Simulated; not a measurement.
An input:

```yaml
crystal:
  lattice:
    - [4.3958329721, 0.0, 0.0]
    - [-2.1979164861, 3.8069030247, 0.0]
    - [0.0, 0.0, 2.7548961293]
  atoms:
    - { symbol: Re, position: [1.0, 1.0, 1.0] }
    - { symbol: Re, position: [0.3333333333, 0.6666666667, 0.5] }
    - { symbol: Re, position: [0.6666666667, 0.3333333333, 0.5] }
hamiltonian:
  xc: rpbe
  pseudopotentials:
    kind: paw
    paw:
      Re: "pseudopotentials/Re.paw"
basis:
  ecutwfc: 420
  fft_grid_basis: typed
kpoints:
  mp_grid: { grid: [11, 11, 15], shift: [0, 0, 0] }
magnetization:
  spin_polarized: false
scf:
  occupations: { method: fermi_dirac, width: 0.1 }
output:
  write_density: true
  write_potential: true
  elf: true
  volumetric_format: npy
```

Output

```
Engine: dft, x86_64-unknown-linux-gnu
Pseudopotentials: kind: paw
Pseudopotential: Re, paw, valence charge 15, recommended cutoff 420 eV (normal) 
Functional definition: RPBE
  parameter kappa = 0.804
  parameter beta = 0.06672455060314922
  exchange = rpbe_x(kappa = kappa, mu = beta*pi^2/3)
  correlation = pbe_c(beta = beta)
Crystal: 3 atoms, lattice volume = 46.102 Å³
Basis set: ecut = 420 eV, 915 PW (Γ)
Bands: 27, of which v1, the nominal top of the filled ones, is band 23 counted from 1 (22 counted from 0)
Symmetry: 24 space group operations
Space group: P6/mmm (ITA 191), of the structure as read, at distance tolerance 3.6e-5 Å
k-points: 128 of 1815
Non-local potential: Re, projectors of the file, l = 0: 3, l = 1: 2, l = 2: 2, l = 3: 1
PAW form: soft (Blöchl's): semilocal exchange-correlation on the pseudo side does not see the compensation charge
PAW frozen core: Re, regenerated for the run's functional, and the local potential with it (the file was generated under x = pbe(κ = 0.804, μ = 0.2195149727645171), c = pbe(β = 0.06672455060314922))
PAW one-centre angular grid: Re, 590 points (default); XC on 64 Gauss nodes
Initial density: superposition of atomic densities (neutral atoms: chi_scale 0, normalization atom), corrected by the library's trained network
Initial wavefunctions: pseudopotential atomic-orbital guess
Functional: x = rpbe, c = pbe(β = 0.06672455060314922)
SCF iter   1: F=—  HF=-32642.545512 eV  |F-HF|=—  |Δ(HF+E_count)|=         —  Δρ=1.10e-2  dr2=6.76e-2  ethr=1.77e-3  ⟨swp⟩=5.0  Hψ=12507  notcnv=0
SCF iter   2: F=—  HF=-32642.547147 eV  |F-HF|=—  |Δ(HF+E_count)|=   1.63e-3  Δρ=7.08e-3  dr2=3.42e-2  ethr=1.50e-4  ⟨swp⟩=1.0  Hψ=4480  notcnv=0
SCF iter   3: F=—  HF=-32642.545748 eV  |F-HF|=—  |Δ(HF+E_count)|=   1.40e-3  Δρ=7.20e-4  dr2=1.13e-4  ethr=7.61e-5  ⟨swp⟩=2.0  Hψ=3960  notcnv=0
SCF iter   4: F=—  HF=-32642.545738 eV  |F-HF|=—  |Δ(HF+E_count)|=   9.74e-6  Δρ=2.08e-4  dr2=1.94e-5  ethr=2.50e-7  ⟨swp⟩=2.4  Hψ=6388  notcnv=0
SCF iter   5: F=—  HF=-32642.545737 eV  |F-HF|=—  |Δ(HF+E_count)|=   1.77e-6  Δρ=2.51e-5  dr2=1.67e-7  ethr=4.30e-8  ⟨swp⟩=2.9  Hψ=6392  notcnv=0
SCF iter   6: F=-32642.545737 eV  HF=-32642.545737 eV  |F-HF|=2.44e-9  |Δ(HF+E_count)|=   4.81e-8  Δρ=4.91e-6  dr2=2.94e-9  ethr=2.22e-10  ⟨swp⟩=2.5  Hψ=7628  notcnv=0
SCF 1 converged in 6 iterations: F = -32642.545737 eV  dr2 = 2.94e-9
SCF converged after 6 iterations
Free energy (F): -32642.545737 eV
Harris-Foulkes:  -32642.545737 eV  (|F-HF|=2.44e-9)
Internal energy: -32642.474508 eV  (E = F + TS)
E sigma→0 (E₀):  -32642.510122 eV
Entropy (-TS):   -0.071229 eV (-23.743 meV/atom)
Fermi energy:    22.952843 eV
--- Per-component energies (eV) ---
  E_band       = -261.262326
  E_kinetic    = 1619.600448
  E_local      = -2403.570757  (includes V_loc(G=0)·N_el)
  E_nonlocal   = 144.586692
  E_hartree    = 857.781974
  E_xc         = -1211.649704
  E_vxc        = -909.297132  (∫ρ·V_xc dr)
  E_paw        = -26014.599859  (= ΣΔE_a)
  E_vpaw       = -428.144993  (= ΣTr[D̂ρ^β])
  E_aug_tail   = -0.000194  (compensation charges beyond the density's cutoff)
  E_ewald      = -5634.568583
  E_core_change = -0.054525  (= ΣΔE_core)
  E_smearing   = -0.071229  (= −TS)
  E_closure    = -0.000000  (closes the sum)
  Σ components = -32642.545737   (vs F -32642.545737, Δ=0.00e0)
--- Band table (eV; the first three rows and the last of 128) ---
  k-point 0: bands = ["-56.8992", "-56.8111", "-56.7046", "-19.1602", "-19.1602", "-18.8533", "-18.8533", "-18.5947", "-18.3265", "-18.3051", "-18.1329", "-18.1329", "13.3286", "17.3009", "19.8948", "20.1850", "20.1850", "20.2008", "20.2008", "21.1164", "22.1893", "22.1893", "22.9943", "22.9943", "23.0485", "23.0485", "27.1173"]
  k-point 1: bands = ["-56.8966", "-56.8104", "-56.7030", "-19.1568", "-19.1568", "-18.8459", "-18.8459", "-18.6207", "-18.3580", "-18.3317", "-18.1352", "-18.1352", "13.4625", "17.4527", "20.0114", "20.0114", "20.0849", "20.0849", "20.1110", "21.2622", "22.0751", "22.0751", "23.0410", "23.0410", "23.2556", "23.2556", "27.0182"]
  k-point 2: bands = ["-56.8892", "-56.8084", "-56.6985", "-19.1473", "-19.1473", "-18.8247", "-18.8247", "-18.6937", "-18.4470", "-18.4064", "-18.1421", "-18.1421", "13.8502", "17.8789", "19.5598", "19.5598", "19.7773", "19.7773", "20.7496", "21.7023", "21.9702", "21.9702", "22.9906", "22.9906", "23.7476", "23.7476", "26.7988"]
  k-point 127: bands = ["-56.8086", "-56.7554", "-56.7391", "-19.3839", "-19.1271", "-19.0744", "-18.8568", "-18.7015", "-18.6054", "-18.5833", "-18.5500", "-18.0964", "16.7691", "18.1509", "18.6240", "19.1202", "19.2565", "19.6179", "20.4316", "21.2329", "21.8841", "21.9027", "23.7847", "25.1818", "25.9183", "27.0947", "27.4332"]
```

Launched by

```sh
dft run input.yaml --threads 2 --pin off --max-ram 5120MiB --backend cpu --events-out ev --progress --plain --runs-dir out
```

On 2 threads of Intel(R) Xeon(R) Platinum 8559C (Emerald Rapids) (shared host) this took about 3.5 s of wall time and 6.6 s of CPU time.
